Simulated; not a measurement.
Polymorphs of Sn₂GeTe₄

Computed with DFT PBE, scalar-relativistic, plane waves, PAW. All cells share a 420 eV cutoff and Γ-centred k meshes spaced at most about 0.3 Å⁻¹ (about 0.25 or finer for metals, 2π included). No spin polarisation.

Formation energies are uncorrected and refer to the elements' standard structures at the same level. The references include grey tin.

These are static total energies at zero pressure. Larger cells and other orderings weren't all tried, so the list isn't exhaustive. The k mesh leaves some 4 meV/atom of noise in the energy of each metallic cell. Weakly bound directions are ill-defined at this level, which has no dispersion term (R-3m, R3m, P-3m1, I-42m), and this can change margins and order among such cells. These runs have no spin–orbit coupling, which can matter for Te. The zero gap of R3m, P-3m1, Fd-3m, I-42m may come from the functional, which often closes small gaps. The reference form of Te is held partly by dispersion forces, which this level lacks.

Invented guesses were relaxed alike, and ends that match in structure were merged. ΔE counts from the first row. Coordination counts Ge or Te atoms around Sn (for each partner element, those within 1.25 times its shortest distance or 1.15 times the sum of covalent radii, where it is the nearest in units of that sum or under 1.3; a plus sign parts groups by distance over the sum of covalent radii). The ends were matched against large subsets of the Crystallography Open Database and the Materials Project, so a missing match doesn't prove that a structure is unreported.

```csv
#,reached from,type and space group,atoms,Å³/atom,coordination,ΔE (meV/atom),gap on mesh (eV),in databases
1,a cell proposed by chemical analogy,R-3m (No. 166),7,31.4,Sn 6,0,0.00,no match
2,a cell proposed by chemical analogy,R3m (No. 160),7,31.5,Sn 6,5,0.00,no match
3,a cell proposed by chemical analogy,C2/m (No. 12),7,32.2,Sn 6,21,0.00,no match
4,LiTa2S4 type (P-3m1),P-3m1 (No. 164),7,32.1,Sn 3+3,42,0.00,no match
5,a cell proposed by chemical analogy,"spinel, Fd-3m (No. 227)",14,35.3,Sn 6,58,0.00,no match
6,Cu2WS4 type (I-42m),I-42m (No. 121),7,34.9,Sn 4+4,89,0.00,no match
```

The first two are tied within the noise. The first: Space group R-3m (No. 166), trigonal, a = 4.265 Å, c = 41.876 Å. Sn has 3 Te at 2.98 Å and 3 Te at 3.22 Å; around Ge lie 6 Te at 2.98 Å; Te on its first site has 3 Sn at 2.98 Å; Te on its second site is surrounded by 3 Ge at 2.98 Å and 3 Sn at 3.22 Å. Its energy over the elements is −0.16 eV/atom. It lies below the elements, which doesn't yet make it stable against other compounds or structures. An observed structure of this formula, if there is one, may be missing.

```yaml
crystal:
  lattice:
    - [2.13234, 1.23111, 13.95877]
    - [-2.13234, 1.23111, 13.95877]
    - [0.00000, -2.46222, 13.95877]
  atoms:
    - { symbol: Sn, position: [0.42319, 0.42319, 0.42319] }
    - { symbol: Sn, position: [0.57681, 0.57681, 0.57681] }
    - { symbol: Ge, position: [0.00000, 0.00000, 0.00000] }
    - { symbol: Te, position: [0.12996, 0.12996, 0.12996] }
    - { symbol: Te, position: [0.87004, 0.87004, 0.87004] }
    - { symbol: Te, position: [0.70688, 0.70688, 0.70688] }
    - { symbol: Te, position: [0.29312, 0.29312, 0.29312] }
```

The second: Space group R3m (No. 160), trigonal, a = 4.258 Å, c = 42.066 Å. Around Sn on its first site lie 3 Te at 2.98 Å and 3 Te at 3.21 Å; around Sn on its second site lie 6 Te at 3.04–3.14 Å; Ge has 3 Te at 2.85 Å and 3 Te at 3.23 Å; Te on its first site has 3 Sn at 2.98 Å; 3 more sites not described. Counting Ge or Te atoms around Sn, the first and the second both have Sn 6. Cells relaxed within their symmetry can be saddle points.

```
Sn Ge Te
1.0
     2.12921    1.22930   14.02200
    -2.12921    1.22930   14.02200
     0.00000   -2.45860   14.02200
Sn Ge Te
2 1 4
Direct
  0.57348 0.57348 0.57348
  0.00214 0.00214 0.00214
  0.42802 0.42802 0.42802
  0.86667 0.86667 0.86667
  0.12907 0.12907 0.12907
  0.28924 0.28924 0.28924
  0.71138 0.71138 0.71138
```
